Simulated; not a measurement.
SrCa3F8 on the sites of the fluorite structure (relaxed group Cmmm) was relaxed with 3 functionals, cell and atoms free, the symmetry of the start kept (meshes: PBE 4×4×6, r2SCAN 4×4×6, PBEsol 4×4×6). The cell comes from a prototype generator: it can be a known phase or a hypothetical one. Spin polarisation is off.

The PBE result:
```cif
data_structure
_symmetry_space_group_name_H-M 'Cmmm'
_symmetry_Int_Tables_number 65
_cell_length_a 7.9119
_cell_length_b 11.2144
_cell_length_c 3.9592
_cell_angle_alpha 90.000
_cell_angle_beta 90.000
_cell_angle_gamma 90.000
_cell_volume 351.29
loop_
_atom_site_label
_atom_site_type_symbol
_atom_site_symmetry_multiplicity
_atom_site_Wyckoff_symbol
_atom_site_fract_x
_atom_site_fract_y
_atom_site_fract_z
_atom_site_occupancy
Ca1 Ca 2 a 0.00000 0.00000 0.00000 1
F1 F 4 j 0.50000 0.13278 0.50000 1
F2 F 4 j 0.50000 0.37676 0.50000 1
Ca2 Ca 4 f 0.25000 0.75000 0.50000 1
F3 F 8 p 0.75796 0.87211 0.00000 1
Sr1 Sr 2 b 0.50000 0.00000 0.00000 1
```

It is orthorhombic, Cmmm (No. 65); conventional cell a = 7.912 Å, b = 11.214 Å, c = 3.959 Å, 14.64 Å³ an atom. Ca has 8 F at 2.39–2.41 Å; F has 2 Ca at 2.37 Å and 2 Sr at 2.48 Å; F has 4 Ca at 2.41–2.44 Å; Ca has 8 F at 2.37–2.44 Å; F has 3 Ca at 2.39–2.41 Å and 1 Sr at 2.49 Å; Sr has 8 F at 2.48–2.49 Å.

(1) Order the functionals by the relaxed volume, smallest first.
A. PBE
B. r2SCAN
C. PBEsol

(2) What lattice does PBEsol give?

(3) How does the cell change with r2SCAN?

(4) Held at the r2SCAN cell, what mean stress does PBE find, and does its sign point to its own minimum?

## Answers

(1) C (13.93 Å³/atom), B (14.09 Å³/atom), A (14.64 Å³/atom).

(2) a = 7.782 Å, b = 11.031 Å, c = 3.895 Å; the volume differs by -4.8 % from PBE's. Ca is surrounded by 8 F at 2.35–2.38 Å; F is surrounded by 2 Ca at 2.34 Å and 2 Sr at 2.44 Å; F is surrounded by 4 Ca at 2.38–2.40 Å (further sites aren't listed).

(3) a = 7.812 Å, b = 11.076 Å, c = 3.909 Å; the volume differs by -3.7 % from PBE's. Around Ca lie 8 F at 2.36–2.38 Å; around F lie 2 Ca at 2.34 Å and 2 Sr at 2.45 Å; around F lie 4 Ca at 2.38–2.41 Å (further sites aren't listed).

(4) Yes. PBE +3.06 GPa, and its relaxed volume is +3.9 % from r2SCAN's. Compression counts positive, so a positive stress asks for a larger cell.

Wall times with 12 atoms in the input: PBEsol relaxation, 6.9 s; PBE band structure, 9.6 s; PBE relaxation, 11 s; r2SCAN relaxation, 12 s. They ran on one NVIDIA H100 GPU, with 2 threads of AMD EPYC 7R13 (Zen 3). The times give a sense of scale, and aren't a controlled comparison. The hosts were shared with other jobs. The program was a development build.
